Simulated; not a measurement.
# Eigenvalues along a path: Hf2S (1H layer)

```yaml
crystal:
  lattice:
    - [3.24127, 0.00000, 0.00000]
    - [-1.62064, 2.80703, 0.00000]
    - [0.00000, 0.00000, 19.49780]
  atoms:
    - { symbol: S, position: [0.00000, 0.00000, 0.50000] }
    - { symbol: Hf, position: [0.33333, 0.66667, 0.58970] }
    - { symbol: Hf, position: [0.33333, 0.66667, 0.41030] }
```

The layer was relaxed from a prototype, whose stability wasn't tested.

Level of theory: DFT with PBE, non-relativistic, in the program; a Γ-centred 15×15×1 k mesh, Fermi–Dirac smearing of 0.05 eV, no spin polarisation. LAPW: all electrons, basis error target 1 meV/atom.

This run: no relativity.

Path points, in fractions of the reciprocal vectors: Γ (0.000, 0.000, 0.000), M (0.500, 0.000, 0.000), K (0.333, 0.333, 0.000). Levels in eV from the Fermi level; bands 29 to 57, counted from the lowest band of the run. The gap is zero.

```
# k(1/Å) point b29 b30 b31 b32 b33 b34 b35 b36 b37 b38 b39 b40 b41 b42 b43 b44 b45 b46 b47 b48 b49 b50 b51 b52 b53 b54 b55 b56 b57
0.000 Γ -17.80 -17.79 -17.78 -17.78 -17.77 -17.77 -17.76 -17.76 -17.76 -17.76 -17.74 -17.74 -17.70 -17.70 -14.89 -6.49 -2.97 -2.94 -2.94 -0.57 -0.53 0.52 0.56 0.56 1.29 1.29 3.08 3.08 3.68
0.280 - -17.80 -17.79 -17.78 -17.78 -17.77 -17.77 -17.76 -17.76 -17.76 -17.76 -17.74 -17.73 -17.71 -17.71 -14.75 -6.25 -3.81 -3.07 -2.58 -0.97 -0.37 0.26 0.95 0.95 1.05 1.47 2.93 3.29 3.66
0.560 - -17.79 -17.78 -17.78 -17.78 -17.78 -17.77 -17.77 -17.76 -17.76 -17.76 -17.73 -17.73 -17.71 -17.71 -14.39 -5.82 -5.32 -3.40 -1.79 -1.35 -0.55 -0.01 1.25 1.46 1.90 2.23 2.79 3.61 3.97
0.839 - -17.80 -17.78 -17.78 -17.78 -17.78 -17.77 -17.77 -17.76 -17.75 -17.75 -17.72 -17.72 -17.72 -17.72 -13.99 -6.55 -5.67 -3.73 -1.89 -1.49 0.01 0.25 1.88 2.01 2.18 3.49 3.96 4.18 4.77
1.119 M -17.80 -17.78 -17.78 -17.78 -17.78 -17.77 -17.77 -17.76 -17.75 -17.75 -17.73 -17.73 -17.71 -17.71 -13.81 -7.03 -5.69 -3.86 -2.08 -1.60 0.38 0.74 1.92 2.10 2.43 4.34 4.94 5.06 5.21
1.281 - -17.80 -17.78 -17.78 -17.78 -17.78 -17.77 -17.77 -17.76 -17.75 -17.75 -17.73 -17.73 -17.71 -17.71 -13.79 -6.97 -5.64 -4.17 -1.83 -1.46 0.40 0.58 1.72 2.20 2.48 4.17 4.27 4.85 5.99
1.442 - -17.80 -17.78 -17.78 -17.78 -17.78 -17.78 -17.77 -17.76 -17.75 -17.75 -17.73 -17.73 -17.71 -17.71 -13.73 -6.80 -5.55 -4.82 -1.27 -1.05 0.28 0.34 1.21 2.40 2.56 3.48 4.12 5.16 6.53
1.604 - -17.80 -17.78 -17.78 -17.78 -17.78 -17.78 -17.76 -17.76 -17.76 -17.76 -17.73 -17.73 -17.71 -17.71 -13.67 -6.58 -5.47 -5.42 -0.62 -0.48 0.06 0.13 0.61 2.52 2.67 3.18 3.85 5.72 6.23
1.765 K -17.79 -17.78 -17.78 -17.78 -17.78 -17.78 -17.76 -17.76 -17.76 -17.76 -17.73 -17.73 -17.71 -17.71 -13.64 -6.46 -5.70 -5.44 -0.16 -0.15 -0.05 0.05 0.16 2.60 2.73 3.19 3.60 5.92 6.09
2.088 - -17.79 -17.78 -17.78 -17.78 -17.78 -17.78 -17.77 -17.76 -17.76 -17.75 -17.73 -17.73 -17.71 -17.71 -13.81 -6.41 -5.50 -5.07 -0.48 -0.47 -0.38 -0.32 0.88 1.68 2.36 3.50 4.10 4.98 6.06
2.412 - -17.79 -17.78 -17.78 -17.78 -17.78 -17.77 -17.77 -17.76 -17.76 -17.76 -17.72 -17.72 -17.72 -17.72 -14.26 -5.69 -5.52 -4.04 -1.31 -1.19 -0.27 -0.26 0.73 1.50 1.89 2.87 3.03 3.80 4.53
2.735 - -17.80 -17.79 -17.78 -17.78 -17.77 -17.77 -17.76 -17.76 -17.76 -17.76 -17.73 -17.73 -17.71 -17.71 -14.71 -6.18 -4.00 -3.18 -2.45 -1.05 -0.31 0.23 0.89 0.90 1.18 1.61 2.85 3.40 3.68
3.058 Γ -17.80 -17.79 -17.78 -17.78 -17.77 -17.77 -17.76 -17.76 -17.76 -17.76 -17.74 -17.74 -17.70 -17.70 -14.89 -6.49 -2.97 -2.94 -2.94 -0.57 -0.53 0.52 0.56 0.56 1.29 1.29 3.08 3.08 3.68
```

Cost: the run behind this (3 atoms in its input) took 2.6 min (wall time) on one thread of Arm Neoverse V2, with a peak memory of 0.54 GiB. Launch command: `dft run input.yaml --threads 1 --pin off --max-ram 3584MiB --backend cpu --events-out ev --progress --plain --runs-dir out`. The host was shared, so the time is rough. The program was a development build.
